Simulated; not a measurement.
# Trial structures of BeZn2Se3: starts and ends

The calculation used DFT PBE, scalar-relativistic, plane waves, PAW. All cells share a 420 eV cutoff and Γ-centred k meshes spaced about 0.3 Å⁻¹ or finer (0.25 for metals, 2π included). No spin polarisation in the final relaxations.

Each guess was relaxed in cell and atoms at zero pressure, within the symmetry of its start. These are static total energies at zero pressure. Coordination counts Se atoms around Be and Zn (those within 1.25 times the shortest such distance or 1.15 times the sum of covalent radii).

```csv
guess,made from,start group,V start (Å³/atom),end group,V end (Å³/atom),coordination at the end,gap on mesh (eV),E over the lowest end (meV/atom)
1,a cell proposed by chemical analogy,I-4m2,20.2,I-4m2,21.4,"Be 4, Zn 4",1.83,15
2,a cell proposed by chemical analogy,P3m1,20.2,?,?,?,?,?
3,a cell proposed by chemical analogy,Cmc2_1,20.2,Cmc2_1,21.3,"Be 4, Zn 4",1.99,0
4,a cell proposed by chemical analogy,Imm2,20.2,Imm2,21.3,"Be 4, Zn 4",1.86,4
5,a cell proposed by chemical analogy,Cc,20.2,Cc,21.3,"Be 4, Zn 4",1.95,1
```

Guess 2 as it starts:

```
Be Zn Se
1.0
     3.85000    0.00000    0.00000
    -1.92500    3.33420    0.00000
     0.00000    0.00000    9.44000
Be Zn Se
1 2 3
Direct
  0.00000 0.00000 0.00000
  0.33333 0.66667 0.33333
  0.66667 0.33333 0.66667
  0.00000 0.00000 0.25000
  0.66667 0.33333 0.91667
  0.33333 0.66667 0.58333
```

Q: Predict the end of this guess and its energy over the lowest end.

A: It ends in Be and Zn ordered on zinc blende sites, space group P3m1 (No. 156), with a = 3.925 Å, c = 9.653 Å, 21.5 Å³/atom and a gap of 1.75 eV; its coordination is Be 4, Zn 4. It lies 28 meV/atom over the lowest end, above guess 1 and so the highest of the set. Counting Se atoms around Be and Zn, this end and the lowest (guess 3) both have Be 4, Zn 4.

```
Be Zn Se
1.0
     3.92474    0.00000    0.00000
    -1.96237    3.39893    0.00000
     0.00000    0.00000    9.65292
Be Zn Se
1 2 3
Direct
  0.00000 0.00000 0.00136
  0.33333 0.66667 0.32634
  0.66667 0.33333 0.67628
  0.00000 0.00000 0.23215
  0.66667 0.33333 0.93254
  0.33333 0.66667 0.58133
```

Formation energies are uncorrected and refer to the elements' standard structures at the same level.

Q: Is the lowest end bound against the elements?

A: Yes: its formation energy is −0.728 eV/atom. Whether it is stable depends on the other phases of the system, which aren't compared here.

Kohn–Sham gaps at this level usually fall short of measured ones. The reference form of Se is held partly by dispersion forces, which this level lacks. With atoms moved at random, Cmc2_1, Cc and Imm2 came back. Without a clear test, and held by symmetry: I-4m2 and P3m1. A lower structure may well exist outside this small set. Some structure types and database cells were kept out of the candidates from the start, so a known form may be missing.

Run times: 10 of the runs behind this (PBE cell relaxation; inputs of 6 to 12 atoms) needed 8.7 s to 3.4 min of wall time each (median 35 s), on one thread of AMD EPYC 9R45 (Zen 5). Launch command: `dft run input.yaml --threads 1 --pin off --max-ram 2560MiB --backend cpu --events-out ev --progress --plain --runs-dir out`. The hosts were shared with other jobs. The program was a development build.
